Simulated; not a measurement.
A relaxation of cell and atoms of In3GaN4, ordered on the zincblende lattice (Amm2) with 8 atoms a cell with the program, at the level PBE. The starting cell was estimated from covalent radii.

```yaml
crystal:
  lattice:
    - [3.2125466225, 0.0, 0.0]
    - [0.0, 3.2125466225, 4.5432270033]
    - [0.0, -3.2125466225, 4.5432270033]
  atoms:
    - { symbol: Ga, position: [0.0, 0.0, 0.0] }
    - { symbol: In, position: [0.5, 0.0, 0.5] }
    - { symbol: In, position: [0.5, 0.5, 0.0] }
    - { symbol: In, position: [0.0, 0.5, 0.5] }
    - { symbol: "N", position: [0.5, 0.125, 0.125] }
    - { symbol: "N", position: [0.0, 0.125, 0.625] }
    - { symbol: "N", position: [0.0, 0.625, 0.125] }
    - { symbol: "N", position: [0.5, 0.625, 0.625] }
kpoints:
  mp_grid: { grid: [8, 4, 4] }
hamiltonian:
  xc: pbe
scf:
  occupations: { method: fermi_dirac, width: 0.02 }
relax:
  f_tol: 0.005
  cell: {}
```

The trajectory has 11 recorded frames, each with positions in Å and forces in eV/Å. The last, and any step after a large change of cell, is solved on a basis re-selected at its cell; pressure is positive in compression.

Step 1: energy 0.0 meV/atom from step 1, largest force component 4.054 eV/Å, pressure +59.20 GPa
```xyz
8
Lattice="3.2125 0.0000 0.0000 0.0000 3.2125 4.5432 0.0000 -3.2125 4.5432" Properties=species:S:1:pos:R:3:forces:R:3 pbc="T T T"
Ga    0.0000    0.0000    0.0000    0.0000    0.0000   -0.3328
In    1.6063   -1.6063    2.2716    0.0000   -0.4119    0.0002
In    1.6063    1.6063    2.2716    0.0000    0.4119    0.0002
In    0.0000    0.0000    4.5432    0.0000    0.0000    0.2908
N     1.6063    0.0000    1.1358    0.0000    0.0000   -4.0543
N     0.0000   -1.6063    3.4074    0.0000   -2.8953    2.0437
N     0.0000    1.6063    3.4074    0.0000    2.8953    2.0437
N     1.6063    0.0000    5.6790    0.0000    0.0000    0.0085
```

Step 2: energy -459.1 meV/atom from step 1, largest force component 1.019 eV/Å, pressure +16.48 GPa
```xyz
8
Lattice="3.3695 0.0000 0.0000 0.0000 3.3684 4.7628 0.0000 -3.3684 4.7628" Properties=species:S:1:pos:R:3:forces:R:3 pbc="T T T"
Ga    0.0000    0.0000    0.0017    0.0000    0.0000   -0.2873
In    1.6847   -1.6809    2.3816    0.0000    0.0296    0.0313
In    1.6847    1.6809    2.3816    0.0000   -0.0296    0.0313
In    0.0000    0.0000    4.7607    0.0000    0.0000   -0.0547
N     1.6847    0.0000    1.1009    0.0000    0.0000   -1.0193
N     0.0000   -1.7487    3.6164    0.0000   -0.8994    0.6542
N     0.0000    1.7487    3.6164    0.0000    0.8994    0.6542
N     1.6847    0.0000    5.9547    0.0000    0.0000   -0.0095
```

Step 3: energy -519.8 meV/atom from step 1, largest force component 0.221 eV/Å, pressure +4.45 GPa
```xyz
8
Lattice="3.4200 0.0000 0.0000 0.0000 3.4412 4.8817 0.0000 -3.4412 4.8817" Properties=species:S:1:pos:R:3:forces:R:3 pbc="T T T"
Ga    0.0000    0.0000   -0.0058    0.0000    0.0000   -0.1639
In    1.7100   -1.7094    2.4405    0.0000   -0.1408   -0.0263
In    1.7100    1.7094    2.4405    0.0000    0.1408   -0.0263
In    0.0000    0.0000    4.8692    0.0000    0.0000    0.0989
N     1.7100    0.0000    1.0938    0.0000    0.0000   -0.2206
N     0.0000   -1.8174    3.7308    0.0000   -0.2020    0.1731
N     0.0000    1.8174    3.7308    0.0000    0.2020    0.1731
N     1.7100    0.0000    6.1090    0.0000    0.0000   -0.0080
```

Question: How does the relaxation go on, and where does it end?

Answer:
Step 4 (rejected): energy -512.4 meV/atom from step 1, largest force component 1.022 eV/Å, pressure -1.42 GPa
```xyz
8
Lattice="3.4616 0.0000 0.0000 0.0000 3.4897 4.9572 0.0000 -3.4897 4.9572" Properties=species:S:1:pos:R:3:forces:R:3 pbc="T T T"
Ga    0.0000    0.0000   -0.0403    0.0000    0.0000    0.2701
In    1.7308   -1.7479    2.4770    0.0000    0.0784   -0.0471
In    1.7308    1.7479    2.4770    0.0000   -0.0784   -0.0471
In    0.0000    0.0000    4.9596    0.0000    0.0000    0.0067
N     1.7308    0.0000    1.1704    0.0000    0.0000   -1.0221
N     0.0000   -1.8015    3.7692    0.0000   -0.7054    0.4175
N     0.0000    1.8015    3.7692    0.0000    0.7054    0.4175
N     1.7308    0.0000    6.2043    0.0000    0.0000    0.0047
```

Step 5: energy -524.6 meV/atom from step 1, largest force component 0.108 eV/Å, pressure +1.50 GPa
```xyz
8
Lattice="3.4460 0.0000 0.0000 0.0000 3.4591 4.9081 0.0000 -3.4591 4.9081" Properties=species:S:1:pos:R:3:forces:R:3 pbc="T T T"
Ga    0.0000    0.0000   -0.0106    0.0000    0.0000   -0.0656
In    1.7230   -1.7219    2.4541    0.0000   -0.0828   -0.0028
In    1.7230    1.7219    2.4541    0.0000    0.0828   -0.0028
In    0.0000    0.0000    4.8985    0.0000    0.0000    0.0634
N     1.7230    0.0000    1.0947    0.0000    0.0000   -0.1076
N     0.0000   -1.8321    3.7549    0.0000   -0.0763    0.0659
N     0.0000    1.8321    3.7549    0.0000    0.0763    0.0659
N     1.7230    0.0000    6.1397    0.0000    0.0000   -0.0163
```

Step 6: energy -525.1 meV/atom from step 1, largest force component 0.010 eV/Å, pressure +0.01 GPa
```xyz
8
Lattice="3.4631 0.0000 0.0000 0.0000 3.4713 4.9147 0.0000 -3.4713 4.9147" Properties=species:S:1:pos:R:3:forces:R:3 pbc="T T T"
Ga    0.0000    0.0000   -0.0124    0.0000    0.0000   -0.0006
In    1.7316   -1.7337    2.4580    0.0000    0.0026    0.0101
In    1.7316    1.7337    2.4580    0.0000   -0.0026    0.0101
In    0.0000    0.0000    4.9072    0.0000    0.0000   -0.0018
N     1.7316    0.0000    1.0926    0.0000    0.0000   -0.0101
N     0.0000   -1.8426    3.7632    0.0000    0.0004   -0.0038
N     0.0000    1.8426    3.7632    0.0000   -0.0004   -0.0038
N     1.7316    0.0000    6.1435    0.0000    0.0000   -0.0003
```

Step 7: energy -525.1 meV/atom from step 1, largest force component 0.002 eV/Å, pressure 0.00 GPa
```xyz
8
Lattice="3.4629 0.0000 0.0000 0.0000 3.4708 4.9161 0.0000 -3.4708 4.9161" Properties=species:S:1:pos:R:3:forces:R:3 pbc="T T T"
Ga    0.0000    0.0000   -0.0131    0.0000    0.0000   -0.0009
In    1.7315   -1.7326    2.4592    0.0000   -0.0009    0.0007
In    1.7315    1.7326    2.4592    0.0000    0.0009    0.0007
In    0.0000    0.0000    4.9095    0.0000    0.0000    0.0015
N     1.7315    0.0000    1.0914    0.0000    0.0000   -0.0006
N     0.0000   -1.8419    3.7640    0.0000    0.0010    0.0001
N     0.0000    1.8419    3.7640    0.0000   -0.0010    0.0001
N     1.7315    0.0000    6.1462    0.0000    0.0000   -0.0016
```

Step 8: energy -547.3 meV/atom from step 1, largest force component 0.007 eV/Å, pressure +1.68 GPa
```xyz
8
Lattice="3.4629 0.0000 0.0000 0.0000 3.4708 4.9161 0.0000 -3.4708 4.9161" Properties=species:S:1:pos:R:3:forces:R:3 pbc="T T T"
Ga    0.0000    0.0000   -0.0131    0.0000    0.0000    0.0020
In    1.7315   -1.7326    2.4592    0.0000    0.0022    0.0013
In    1.7315    1.7326    2.4592    0.0000   -0.0022    0.0013
In    0.0000    0.0000    4.9095    0.0000    0.0000   -0.0008
N     1.7315    0.0000    1.0914    0.0000    0.0000    0.0058
N     0.0000   -1.8419    3.7640    0.0000    0.0067   -0.0043
N     0.0000    1.8419    3.7640    0.0000   -0.0067   -0.0043
N     1.7315    0.0000    6.1462    0.0000    0.0000   -0.0012
```

Step 9: energy -547.9 meV/atom from step 1, largest force component 0.006 eV/Å, pressure +0.16 GPa
```xyz
8
Lattice="3.4749 0.0000 0.0000 0.0000 3.4834 4.9371 0.0000 -3.4834 4.9371" Properties=species:S:1:pos:R:3:forces:R:3 pbc="T T T"
Ga    0.0000    0.0000   -0.0145    0.0000    0.0000   -0.0036
In    1.7374   -1.7395    2.4697    0.0000   -0.0031   -0.0010
In    1.7374    1.7395    2.4697    0.0000    0.0031   -0.0010
In    0.0000    0.0000    4.9319    0.0000    0.0000    0.0007
N     1.7374    0.0000    1.0968    0.0000    0.0000    0.0062
N     0.0000   -1.8472    3.7795    0.0000    0.0011   -0.0015
N     0.0000    1.8472    3.7795    0.0000   -0.0011   -0.0015
N     1.7374    0.0000    6.1727    0.0000    0.0000    0.0015
```

Step 10: energy -547.8 meV/atom from step 1, largest force component 0.001 eV/Å, pressure 0.00 GPa
```xyz
8
Lattice="3.4773 0.0000 0.0000 0.0000 3.4842 4.9384 0.0000 -3.4842 4.9384" Properties=species:S:1:pos:R:3:forces:R:3 pbc="T T T"
Ga    0.0000    0.0000   -0.0146    0.0000    0.0000    0.0004
In    1.7387   -1.7404    2.4706    0.0000    0.0012   -0.0010
In    1.7387    1.7404    2.4706    0.0000   -0.0012   -0.0010
In    0.0000    0.0000    4.9334    0.0000    0.0000    0.0007
N     1.7387    0.0000    1.0975    0.0000    0.0000    0.0014
N     0.0000   -1.8475    3.7802    0.0000   -0.0007    0.0000
N     0.0000    1.8475    3.7802    0.0000    0.0007    0.0000
N     1.7387    0.0000    6.1740    0.0000    0.0000   -0.0003
```

Step 11: energy -548.3 meV/atom from step 1, largest force component 0.001 eV/Å, pressure +0.01 GPa
```xyz
8
Lattice="3.4773 0.0000 0.0000 0.0000 3.4842 4.9384 0.0000 -3.4842 4.9384" Properties=species:S:1:pos:R:3:forces:R:3 pbc="T T T"
Ga    0.0000    0.0000   -0.0146    0.0000    0.0000    0.0005
In    1.7387   -1.7404    2.4706    0.0000    0.0014   -0.0010
In    1.7387    1.7404    2.4706    0.0000   -0.0014   -0.0010
In    0.0000    0.0000    4.9334    0.0000    0.0000    0.0006
N     1.7387    0.0000    1.0975    0.0000    0.0000    0.0012
N     0.0000   -1.8475    3.7802    0.0000   -0.0008    0.0001
N     0.0000    1.8475    3.7802    0.0000    0.0008    0.0001
N     1.7387    0.0000    6.1740    0.0000    0.0000   -0.0004
```

The walk took 9 steps and changed the volume by +27.6 %. The last SCF, on a fresh basis, lies 548 meV an atom below the first. At the end: space group Amm2 (No. 38), orthorhombic; conventional cell a = 3.477 Å, b = 6.968 Å, c = 9.877 Å, 14.96 Å³ an atom. Around Ga lie 4 N at 2.00–2.06 Å; around In lie 4 N at 2.14–2.22 Å; around In lie 4 N at 2.14–2.18 Å; around N lie 2 Ga at 2.06 Å and 2 In at 2.22 Å; around N lie 1 Ga at 2.00 Å and 3 In at 2.18 Å; around N lie 4 In at 2.14 Å.

Command: `dft run input.yaml --threads 4 --pin off --max-ram 6451MiB --backend cpu --events-out ev --progress --plain --runs-dir out`. Wall time 37 s on 4 threads of Intel(R) Xeon(R) Platinum 8259CL CPU @ 2.50GHz (Skylake/Cascade Lake), on a shared host; peak host memory 0.59 GiB.

The cell comes from a prototype generator: it can be a known phase or a hypothetical one. Spin polarisation is off.
